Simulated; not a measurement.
The computed numbers are results of PBE, scalar-relativistic (no spin polarisation) in a plane-wave PAW code at 600 eV, Γ-centred 6×6×4 mesh, 0.05 eV Gaussian smearing; PAW files: the program's generated set soft_2.

A crystal of composition XAlSiH, relaxed at this level of theory, gives this pattern between 10° and 80°.

Cu Kα1 powder pattern (kinematic, no thermal factors).
2θ (°) (relative intensity): 16.31 (26), 23.45 (47), 28.69 (100), 32.96 (14), 40.85 (25), 41.21 (24), 44.59 (14), 47.95 (8), 50.37 (2), 50.98 (21), 53.75 (21), 56.27 (15), 59.42 (9), 65.03 (6), 67.04 (5), 67.55 (19), 69.14 (2), 72.09 (8), 74.13 (5), 74.86 (9), 75.11 (4), 77.48 (3)

Which lattice and cell does the pattern come from?

Trigonal, space group P3m1 (No. 156), a = 4.378 Å, b = 4.378 Å, c = 5.430 Å, α = 90.00°, β = 90.00°, γ = 120.00°. The line positions fix the lattice at most, not the space group, and lines under 1 % of the strongest aren't listed; this is the group of the computed cell.

The calculation on XAlSiH, where X is one element, gave:

| Item | Value |
| --- | --- |
| Band gap | 0.81 eV (band path included; the mesh alone gives 0.86 eV) |
| Smallest direct gap | 1.15 eV |
| Bader charges | Al 1.62; X 1.26; H -0.80; Si -2.08 e |
| Formation energy from the elements (0 K, uncorrected) | -0.35 eV/atom |
| Bulk modulus (Birch–Murnaghan) | 46 GPa |
| Pressure derivative B0′ | 4.1 |
| Shear modulus (Hill) | 35 GPa |
| Young's modulus | 85 GPa |
| Poisson's ratio | 0.20 |
| Elastically stable | yes |

Sites: Al on 1c, X on 1a, H on 1c, Si on 1b.

Which element is X?
A. Fr
B. Th
C. Ac
D. Ra

D. X is Ra, so the compound is RaAlSiH.

The start was a prototype's sites filled with these elements, not a measured cell.

Kohn–Sham gaps of semilocal functionals lie under measured ones, often by a third or more. These numbers lack spin–orbit coupling.

Wall-clock times with 4 atoms in the input, where recorded: PBE fixed-volume relaxation (7 runs), 9.7 to 20 s each; PBE single point, 41 s; PBE elastic-constant run, 2.7 min. They ran on 2 threads of Arm Neoverse V2. Launch command: `dft run input.yaml --threads 2 --pin off --max-ram 3072MiB --backend cpu --events-out ev --progress --plain --runs-dir out`. This isn't a like-for-like benchmark. The hosts were shared, so the times are rough. The program was a development build.
